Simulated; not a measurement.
A 12-atom cell of ZrTiO4 built on tetragonal HfO2 (relaxed group P2_1/m) (no longer in that coordination) at its r2SCAN geometry, run in a PAW code at 3 levels of theory. Spin-unpolarised throughout. Whether this structure exists isn't addressed.

The r2SCAN input:
```yaml
crystal:
  lattice:
    - [5.275309586, 0.0, -0.5895211207]
    - [0.0, 3.4190832238, 0.0]
    - [-0.8059669643, 0.0, 7.3222580475]
  atoms:
    - { symbol: Zr, position: [0.7518918728, 0.75, 0.8327987172] }
    - { symbol: Zr, position: [0.2481081272, 0.25, 0.1672012828] }
    - { symbol: O, position: [0.0587430895, 0.25, 0.873304087] }
    - { symbol: O, position: [0.556506023, 0.25, 0.8635776559] }
    - { symbol: O, position: [0.443493977, 0.75, 0.1364223441] }
    - { symbol: O, position: [0.9412569105, 0.75, 0.126695913] }
    - { symbol: Ti, position: [0.7789234615, 0.75, 0.3364811187] }
    - { symbol: Ti, position: [0.2210765385, 0.25, 0.6635188813] }
    - { symbol: O, position: [0.0910720431, 0.25, 0.3957725031] }
    - { symbol: O, position: [0.6153415509, 0.25, 0.3619598974] }
    - { symbol: O, position: [0.3846584491, 0.75, 0.6380401026] }
    - { symbol: O, position: [0.9089279569, 0.75, 0.6042274969] }
kpoints:
  mp_grid: { grid: [6, 8, 4] }
  band_path:
    path:
      - [0.0, 0.0, 0.0]
      - [0.0, 0.5, 0.0]
      - [0.0, 0.5, 0.5]
      - [0.0, 0.0, 0.5]
      - [-0.5, 0.0, 0.5]
      - [-0.5, 0.5, 0.5]
      - [-0.5, 0.5, 0.0]
      - [-0.5, 0.0, 0.0]
      - [0.317708, 0.0, -0.265625]
    npoints: 1
hamiltonian:
  xc: r2scan
scf:
  occupations: { method: fixed }
  n_extra_bands: 7
output:
  forces: true
  stress: true
  eigenvalues: true
```

Main results, then, where recorded, the levels near the gap in eV from the Fermi energy (columns number the bands from 0), one row a point of the path (Γ, Z, D, B, A, E, C₂, Y₂, (0.318, 0, -0.266)):
```
Crystal: 12 atoms, lattice volume = 130.445 Å³
Symmetry: 4 space group operations
Space group: P21/m (ITA 11)
```
```
Basis set: ecut = 500 eV, 3311 PW (Γ)
k-points: 70 of 192
SCF converged after 9 iterations
Free energy (F): -17968.286575 eV
Fermi energy:    9.725915 eV
--- Forces (eV/Å), atoms counted from 1 ---
  atom   1  Zr      0.00078      0.00000    -0.00170
  atom   2  Zr    -0.00078      0.00000      0.00170
  atom   3  O       0.00031      0.00000      0.00056
  atom   4  O     -0.00079      0.00000      0.00021
  atom   5  O       0.00079      0.00000    -0.00021
  atom   6  O     -0.00031      0.00000    -0.00056
  atom   7  Ti    -0.00164      0.00000    -0.00058
  atom   8  Ti      0.00164      0.00000      0.00058
  atom   9  O       0.00055      0.00000    -0.00269
  atom  10  O     -0.00026      0.00000      0.00003
  atom  11  O       0.00026      0.00000    -0.00003
  atom  12  O     -0.00055      0.00000      0.00269
--- Stress (GPa, compression-positive) ---
        0.017955       0.000000       0.004067
        0.000000       0.016522       0.000000
        0.004065       0.000000       0.014638
  P = ⅓ Tr σ = 0.0164 GPa (0.164 kbar)
```
```tsv
band_45	band_46	band_47	band_48	band_49	band_50
-0.420	-0.360	-0.038	3.388	3.488	3.619
-0.789	-0.333	-0.333	3.489	3.489	3.889
-0.564	-0.123	-0.123	3.488	3.488	3.920
-0.577	-0.472	-0.268	3.418	3.776	3.789
-0.419	-0.318	-0.004	3.282	3.890	3.893
-0.604	-0.505	-0.505	3.519	3.519	3.950
-1.159	-0.424	-0.424	3.502	3.502	3.970
-0.425	-0.281	-0.270	3.316	3.663	3.701
-0.392	-0.317	0.002	3.344	3.692	3.724
```

The r2SCAN gap is indirect, 3.28 eV (k = (0.318, 0, -0.266) to A), below the direct gap of 3.29 eV at A. Least and direct gap differ so little that the kind isn't settled. The lowest empty level at Y₂ lies only 33 meV higher, so the place of the conduction bottom isn't settled.

Q: In the first input these blocks are replaced (the band path and keys that only write files left aside):
```yaml
kpoints:
  mp_grid: { grid: [4, 4, 2] }
hamiltonian:
  xc: hse06
```
What comes out?

A:
```
Basis set: ecut = 420 eV, 2565 PW (Γ)
k-points: 18 of 32
Exchange kernel: α = 0.2500, screened, ω = 0.2079 Å⁻¹, Wigner–Seitz truncation, v(0) = 1027.7947 eV·Å³, q-mesh 4×4×2
hybrid outer 1: dexx = +1.017e-1 eV, tail = 2.02e-4 eV
hybrid outer 2: dexx = +1.149e-5 eV, tail = 8.76e-8 eV, Δε = 3.89e-3 eV, ΔF = 1.87e-2 eV/Å
hybrid outer 3: dexx = +6.238e-9 eV, tail = 8.47e-9 eV, Δε = 2.01e-4 eV, ΔF = 1.11e-4 eV/Å
hybrid SCF converged: 3 outer / 19 inner (+4 warm-up)
Free energy (F): -17927.356443 eV
Fermi energy:    9.043549 eV
--- Forces (eV/Å), atoms counted from 1 ---
  atom   1  Zr    -0.07447      0.00000    -0.04279
  atom   2  Zr      0.07447      0.00000      0.04279
  atom   3  O       0.01249      0.00000    -0.07231
  atom   4  O       0.06572      0.00000    -0.21479
  atom   5  O     -0.06572      0.00000      0.21479
  atom   6  O     -0.01249      0.00000      0.07231
  atom   7  Ti    -0.08442      0.00000      0.02014
  atom   8  Ti      0.08442      0.00000    -0.02014
  atom   9  O       0.04415      0.00000      0.02293
  atom  10  O       0.07265      0.00000    -0.17907
  atom  11  O     -0.07265      0.00000      0.17907
  atom  12  O     -0.04415      0.00000    -0.02293
--- Stress (GPa, compression-positive) ---
       -2.571253       0.000000      -0.333285
        0.000000      -3.024347       0.000000
       -0.333285       0.000000      -2.691360
  P = ⅓ Tr σ = -2.7623 GPa (-27.623 kbar)
```
```tsv
band_45	band_46	band_47	band_48	band_49	band_50
-0.425	-0.343	-0.021	4.598	4.768	4.852
-0.817	-0.334	-0.334	4.750	4.750	5.123
-0.585	-0.121	-0.121	4.748	4.748	5.145
-0.589	-0.482	-0.272	4.692	5.039	5.040
-0.417	-0.318	0.000	4.552	5.173	5.182
-0.627	-0.515	-0.515	4.781	4.781	5.139
-1.220	-0.432	-0.432	4.754	4.754	5.245
-0.425	-0.294	-0.262	4.592	4.904	4.968
-0.379	-0.317	0.011	4.616	4.947	4.979
```
The HSE06 gap is indirect, 4.54 eV (k = (0.318, 0, -0.266) to A), below the direct gap of 4.55 eV at A. Least and direct gap differ so little that the kind isn't settled. The lowest empty level at Y₂ lies only 39 meV higher, so the place of the conduction bottom isn't settled. With the atoms held, the mean pressure is -2.8 GPa (compression positive). The stress of a hybrid is loosely converged here.

Q: Another run on the same cell gave
```
Basis set: ecut = 420 eV, 2565 PW (Γ)
k-points: 18 of 32
hybrid outer 1: dexx = +1.309e-1 eV, tail = 2.59e-4 eV
hybrid outer 2: dexx = +2.394e-5 eV, tail = 1.30e-7 eV, Δε = 4.87e-3 eV, ΔF = 1.95e-2 eV/Å
hybrid outer 3: dexx = +8.667e-9 eV, tail = 6.52e-9 eV, Δε = 1.61e-4 eV, ΔF = 1.64e-4 eV/Å
hybrid SCF converged: 3 outer / 19 inner (+4 warm-up)
Free energy (F): -17927.993896 eV
Fermi energy:    8.654029 eV
--- Forces (eV/Å), atoms counted from 1 ---
  atom   1  Zr    -0.07246      0.00000    -0.03646
  atom   2  Zr      0.07246      0.00000      0.03646
  atom   3  O       0.01713      0.00000    -0.07933
  atom   4  O       0.05810      0.00000    -0.20951
  atom   5  O     -0.05810      0.00000      0.20951
  atom   6  O     -0.01713      0.00000      0.07933
  atom   7  Ti    -0.08298      0.00000      0.02261
  atom   8  Ti      0.08298      0.00000    -0.02261
  atom   9  O       0.04121      0.00000      0.03150
  atom  10  O       0.08089      0.00000    -0.17375
  atom  11  O     -0.08089      0.00000      0.17375
  atom  12  O     -0.04121      0.00000    -0.03150
--- Stress (GPa, compression-positive) ---
       -2.560664       0.000000      -0.291475
        0.000000      -3.024759       0.000000
       -0.291475       0.000000      -2.741555
  P = ⅓ Tr σ = -2.7757 GPa (-27.757 kbar)
```
```tsv
band_45	band_46	band_47	band_48	band_49	band_50
-0.425	-0.341	-0.020	5.359	5.536	5.619
-0.824	-0.338	-0.338	5.515	5.515	5.889
-0.590	-0.125	-0.125	5.512	5.512	5.911
-0.593	-0.485	-0.277	5.459	5.807	5.809
-0.415	-0.318	0.000	5.317	5.942	5.954
-0.630	-0.517	-0.517	5.546	5.546	5.903
-1.226	-0.435	-0.435	5.518	5.518	6.015
-0.427	-0.298	-0.260	5.357	5.669	5.736
-0.376	-0.316	0.012	5.381	5.715	5.746
```
Which level of theory gave it?

A: It is PBE0, judged by the exchange loop and the size of the gap (a near hybrid could fit too), on 4×4×2; the blocks that differ from the first input, but for the band path:
```yaml
kpoints:
  mp_grid: { grid: [4, 4, 2] }
hamiltonian:
  xc: pbe0
```
The PBE0 gap is indirect, 5.30 eV (k = (0.318, 0, -0.266) to A), below the direct gap of 5.32 eV at A. Least and direct gap differ so little that the kind isn't settled. With the atoms held, the mean pressure is -2.8 GPa (compression positive). The stress of a hybrid is loosely converged here.

Small level splittings and stresses of the hybrids carry the error of their coarser meshes.

Totals of different functionals can't be compared.

The runs are scalar-relativistic, without spin-orbit coupling.

Wall time of the runs with 12 atoms in the input: r2SCAN single point, 4.9 s; PBE band structure, 15 s; HSE06 single point, 46 s; r2SCAN relaxation, 52 s; PBE0 single point, 2 min; PBE relaxation, 3 min. They ran on one NVIDIA H100 GPU, with 2 threads of AMD EPYC 7R13 (Zen 3). This isn't a like-for-like benchmark. The hosts were shared with other jobs. The program was a development build.
